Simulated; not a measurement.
input.yaml

```yaml
crystal:
  lattice:
    - [-1.5363521766, 1.259326332, 1.1239132856]
    - [1.259326332, -1.5363521766, 1.1239132856]
    - [2.773828151, 2.773828151, -1.6312866275]
  atoms:
    - { symbol: Be, position: [0.9583877706, 0.0416122294, 0.0] }
    - { symbol: Be, position: [0.7916122294, 0.2083877706, 0.5] }
hamiltonian:
  xc: revpbe
  pseudopotentials:
    kind: paw
    paw:
      Be: "pseudopotentials/Be.paw"
basis:
  ecutwfc: 420
  fft_grid_basis: typed
kpoints:
  mp_grid: { grid: [29, 29, 14], shift: [0, 0, 0] }
magnetization:
  spin_polarized: false
scf:
  occupations: { method: fermi_dirac, width: 0.1 }
```

and its output:

```
Engine: dft, aarch64-unknown-linux-gnu
Pseudopotentials: kind: paw
Pseudopotential: Be, paw, valence charge 2, recommended cutoff 420 eV (normal) 
Functional definition: revPBE
  parameter kappa = 1.245
  parameter beta = 0.06672455060314922
  exchange = pbe_x(kappa = kappa, mu = beta*pi^2/3)
  correlation = pbe_c(beta = beta)
Crystal: 2 atoms, lattice volume = 16.168 Å³
Basis set: ecut = 420 eV, 311 PW (Γ)
Bands: 6, of which v1, the nominal top of the filled ones, is band 2 counted from 1 (1 counted from 0)
Symmetry: 4 space group operations
Space group: C2/c (ITA 15), of the structure as read, at distance tolerance 2.5e-5 Å
k-points: 3060 of 11774
Non-local potential: Be, projectors of the file, l = 0: 2, l = 1: 2, l = 2: 1
PAW form: soft (Blöchl's): semilocal exchange-correlation on the pseudo side does not see the compensation charge
PAW frozen core: Be, regenerated for the run's functional, and the local potential with it (the file was generated under x = pbe(κ = 0.804, μ = 0.2195149727645171), c = pbe(β = 0.06672455060314922))
PAW one-centre angular grid: Be, 110 points (default); XC on 64 Gauss nodes
Initial density: superposition of atomic densities (neutral atoms: chi_scale 0, normalization atom), corrected by the library's trained network
Initial wavefunctions: pseudopotential atomic-orbital guess
Functional: x = revpbe(κ = 1.245, μ = 0.2195149727645171), c = pbe(β = 0.06672455060314922)
SCF iter   1: F=—  HF=-186.883845 eV  |F-HF|=—  |Δ(HF+E_count)|=         —  Δρ=1.95e-3  dr2=4.63e-4  ethr=1.77e-3  ⟨swp⟩=5.4  Hψ=157430  notcnv=0
SCF iter   2: F=—  HF=-186.883922 eV  |F-HF|=—  |Δ(HF+E_count)|=   7.71e-5  Δρ=1.21e-3  dr2=1.82e-4  ethr=1.16e-5  ⟨swp⟩=1.2  Hψ=43612  notcnv=0
SCF iter   3: F=—  HF=-186.883887 eV  |F-HF|=—  |Δ(HF+E_count)|=   3.48e-5  Δρ=3.05e-5  dr2=5.45e-8  ethr=4.56e-6  ⟨swp⟩=1.0  Hψ=18360  notcnv=0
SCF iter   4: F=—  HF=-186.883887 eV  |F-HF|=—  |Δ(HF+E_count)|=   5.66e-8  Δρ=5.23e-6  dr2=3.64e-9  ethr=1.36e-9  ⟨swp⟩=2.0  Hψ=24577  notcnv=0
iter 5 did not close the SCF: its close was put off for the readings that it lacked (scf_convergence_deferred on its scf_iter line)
SCF iter   5: F=-186.883887 eV  HF=-186.883887 eV  |F-HF|=6.71e-12  |Δ(HF+E_count)|=  1.15e-10  Δρ=4.34e-7  dr2=1.45e-11  ethr=9.10e-11  ⟨swp⟩=1.0  Hψ=18360  notcnv=0
SCF iter   6: F=-186.883887 eV  HF=-186.883887 eV  |F-HF|=0.00e0  |Δ(HF+E_count)|=  9.66e-12  Δρ=2.44e-8  dr2=5.04e-14  ethr=1.00e-12  ⟨swp⟩=1.0  Hψ=46067  notcnv=0
SCF 1 converged in 6 iterations: F = -186.883887 eV  dr2 = 5.04e-14
SCF converged after 6 iterations
Free energy (F): -186.883887 eV
Harris-Foulkes:  -186.883887 eV  (|F-HF|=0.00e0)
Internal energy: -186.879768 eV  (E = F + TS)
E sigma→0 (E₀):  -186.881828 eV
Entropy (-TS):   -0.004119 eV (-2.060 meV/atom)
Fermi energy:    8.097264 eV
--- Per-component energies (eV) ---
  E_band       = 12.006491
  E_kinetic    = 41.363556
  E_local      = 5.868316  (includes V_loc(G=0)·N_el)
  E_nonlocal   = 8.515154
  E_hartree    = 0.083626
  E_xc         = -39.426368
  E_vxc        = -41.338757  (∫ρ·V_xc dr)
  E_paw        = -120.402253  (= ΣΔE_a)
  E_vpaw       = -2.569028  (= ΣTr[D̂ρ^β])
  E_aug_tail   = -0.000001  (compensation charges beyond the density's cutoff)
  E_ewald      = -82.869952
  E_core_change = -0.011845  (= ΣΔE_core)
  E_smearing   = -0.004119  (= −TS)
  E_closure    = 0.000000  (closes the sum)
  Σ components = -186.883887   (vs F -186.883887, Δ=0.00e0)
```

The run behind this (2 atoms in its input) took 11 s of wall time on 2 threads (processor not recorded). The program was a development build.
